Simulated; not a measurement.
## Two states of BaFeBH

```xyz
8
Lattice="1.9921 3.4504 0.0000 -1.9921 3.4504 4.8815 3.9842 0.0000 4.8815" Properties=species:S:1:pos:R:3 pbc="T T T"
Ba    0.0000    0.0000    0.0000
Ba    1.9921    3.4504    4.8815
H     1.9923    1.1500    4.2757
H     0.0002    4.6004    4.2757
B    -0.0002    2.3004    2.2235
B     1.9919    5.7507    7.1050
Fe    1.9923    1.1500    2.6472
Fe    3.9844    4.6004    7.5287
```

The numbers come from plane-wave PAW DFT: LDA, 420 eV, 5×5×5 Γ-centred k points, gaussian occupations (width 0.031 eV). Nothing was relaxed.

State A: Fe7 up, Fe8 up (collinear spin). State B: Fe7 up, Fe8 down (collinear spin).

Q: Compare the two self-consistent states.

A: State A is lower by 5.9 meV an atom at zero smearing. So small a gap isn't resolved on this mesh where a state is a metal.

| state | free energy (meV/atom) | largest moment in a small sphere (μB) | net moment (μB/cell) | gap on mesh (eV) | pressure (GPa) | largest force (eV/Å) |
| --- | --- | --- | --- | --- | --- | --- |
| A | 0.0 | 1.54 | 3.26 | metal | -8.3 | 1.25 |
| B | 5.9 | 1.58 | 0.00 | metal | -8.3 | 1.34 |

Origin: a known structure type with other elements, at an estimated volume, so it need not be a known compound. Caveats: the k mesh is coarse if the cell is a metal.

Of two timed runs behind this (inputs of 8 atoms), the shorter took 3.8 min of wall time and the longer 4.4 min, on one thread (processor not recorded). The program was a development build.
